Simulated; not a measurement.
Method: DFT PBE, scalar-relativistic, plane waves, PAW. Settings: cutoff 420 eV, Γ-centred meshes spaced at most about 0.3 Å⁻¹, and about 0.25 Å⁻¹ or finer for metals (2π included), Gaussian smearing. No spin polarisation.

These are static total energies at zero pressure.

Two relaxed structures of HfB5C2:

1.

```cif
data_structure
_symmetry_space_group_name_H-M 'R-3m:H'
_symmetry_Int_Tables_number 166
_cell_length_a 2.9201
_cell_length_b 2.9201
_cell_length_c 25.1108
_cell_angle_alpha 90.000
_cell_angle_beta 90.000
_cell_angle_gamma 120.000
_cell_volume 185.43
loop_
_atom_site_label
_atom_site_type_symbol
_atom_site_symmetry_multiplicity
_atom_site_Wyckoff_symbol
_atom_site_fract_x
_atom_site_fract_y
_atom_site_fract_z
_atom_site_occupancy
Hf1 Hf 3 b 0.66667 0.33333 0.83333 1
B1 B 6 c 0.33333 0.66667 0.97632 1
B2 B 6 c 0.00000 0.00000 0.90483 1
B3 B 3 a 0.00000 0.00000 0.00000 1
C1 C 6 c 0.00000 0.00000 0.75671 1
```

2.

```cif
data_structure
_symmetry_space_group_name_H-M 'P4mm'
_symmetry_Int_Tables_number 99
_cell_length_a 2.8802
_cell_length_b 2.8802
_cell_length_c 7.7682
_cell_angle_alpha 90.000
_cell_angle_beta 90.000
_cell_angle_gamma 90.000
_cell_volume 64.44
loop_
_atom_site_label
_atom_site_type_symbol
_atom_site_symmetry_multiplicity
_atom_site_Wyckoff_symbol
_atom_site_fract_x
_atom_site_fract_y
_atom_site_fract_z
_atom_site_occupancy
Hf1 Hf 1 b 0.50000 0.50000 0.67617 1
B1 B 1 a 0.00000 0.00000 0.85240 1
B2 B 2 c 0.50000 0.00000 0.40998 1
B3 B 2 c 0.50000 0.00000 0.98479 1
C1 C 1 b 0.50000 0.50000 0.10072 1
C2 C 1 b 0.50000 0.50000 0.29370 1
```

Question: Which would you expect to be lower, and how large is the difference?

Answer: Cell 1 is lower, by 21 meV/atom. Cell 1 has space group R-3m (No. 166), 7.7 Å³/atom and no gap on its mesh; cell 2 has space group P4mm (No. 99), 8.1 Å³/atom and no gap. Counting B or Hf atoms around C (for each partner element, those within 1.25 times its shortest distance or 1.15 times the sum of covalent radii, where it is the nearest in units of that sum or under 1.3; a slash parts the counts of unlike sites), cell 1 has C 7 and cell 2 has C 4/5. Cell 1 holds B–B nets (shortest 1.79 Å); cell 2 holds B–B nets (shortest 1.77 Å) and C–C pairs (shortest 1.50 Å). The denser one is the lower, and pressure would at first widen the difference. Even the lower one lies +0.20 eV/atom against the reference forms of the elements (uncorrected), so neither is stable at this level. In cell 1, around Hf lie 6 B at 2.46 Å, 6 C at 2.56 Å and 6 Hf at 2.92 Å; around B on a site of symmetry 3m lie 1 C at 1.67 Å, 3 B at 1.79 Å and 3 B at 2.06 Å; C is surrounded by 4 B at 1.67–1.69 Å and 3 Hf at 2.56 Å; 2 more sites not described. In cell 2, Hf has 8 B at 2.45–2.52 Å, 4 B at 2.80 Å and 4 Hf at 2.88 Å; around B on a site of symmetry 4mm lie 4 B at 1.77 Å and 4 Hf at 2.45 Å; C on its first site has 1 C at 1.50 Å and 4 B at 1.70 Å; 3 more sites not described. Both come from invented guesses. The lowest form computed isn't among them: it has space group Cm (No. 8), 8.0 Å³/atom and lies 27 meV/atom below the best shown.

The k mesh leaves some 4 meV/atom of noise in the energy of each metallic cell. These runs have no spin–orbit coupling, which can matter for Hf. Cells relaxed within their symmetry can be saddle points. Some types were kept out of the candidates beforehand, so the set may lack a known form.
